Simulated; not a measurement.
The calculation used DFT PBE, scalar-relativistic, plane waves, PAW. Settings: cutoff 420 eV, Γ-centred meshes spaced at most about 0.3 Å⁻¹, and about 0.25 Å⁻¹ or finer for metals (2π included), Gaussian smearing. No spin polarisation.

Temperature and zero-point effects are left out.

Question: Which of these relaxed structures of Cs3H is the lowest in energy?
1. Space group Pm-3n (No. 223), cubic, a = 8.463 Å. Cs is surrounded by 2 Cs at 4.23 Å, 4 H at 4.73 Å and 8 Cs at 5.18 Å; H has 12 Cs at 4.73 Å (long contacts).
2. Space group Fm-3m (No. 225), cubic, a = 10.726 Å. Cs on a site of symmetry m-3m is surrounded by 8 Cs at 4.64 Å and 6 H at 5.36 Å; Cs on a site of symmetry -43m has 4 Cs at 4.64 Å, 4 H at 4.64 Å and 6 Cs at 5.36 Å; around H lie 8 Cs at 4.64 Å and 6 Cs at 5.36 Å (long contacts).
3. Space group Pmmm (No. 47), orthorhombic, a = 5.038 Å, b = 6.498 Å, c = 9.343 Å. Around Cs on a site of symmetry mmm lie 2 H at 3.25 Å, 8 Cs at 4.68 Å and 2 Cs at 5.04 Å; Cs on a site of symmetry mm2 has 2 H at 3.37 Å and 8 Cs at 4.47–5.04 Å; around H lie 6 Cs at 3.25–3.37 Å.

Answer: 3. The next of these, cell 1, lies 0.31 eV/atom higher. Forms: cell 3 Pmmm; cell 1 A15 type, Pm-3n; cell 2 BiF3 (D0_3) type, Fm-3m. Counting Cs atoms around H (those within 1.25 times the shortest such distance or 1.15 times the sum of covalent radii; a plus sign parts nearer from farther groups; the shortest distance is added where it is long for a bond): cell 3 has H 6; cell 1 has H 12 from 4.7 Å; cell 2 has H 8+6 from 4.6 Å. All come from invented guesses. Even the lowest of the cells shown lies +0.05 eV/atom against the elements.

For metals, differences of a few meV/atom aren't resolved. With hydrogen, zero-point motion can shift such differences by 10 meV/atom or more. Cells relaxed within their symmetry can be saddle points. Some candidate types were left out of the draw beforehand, so a known form may be missing.
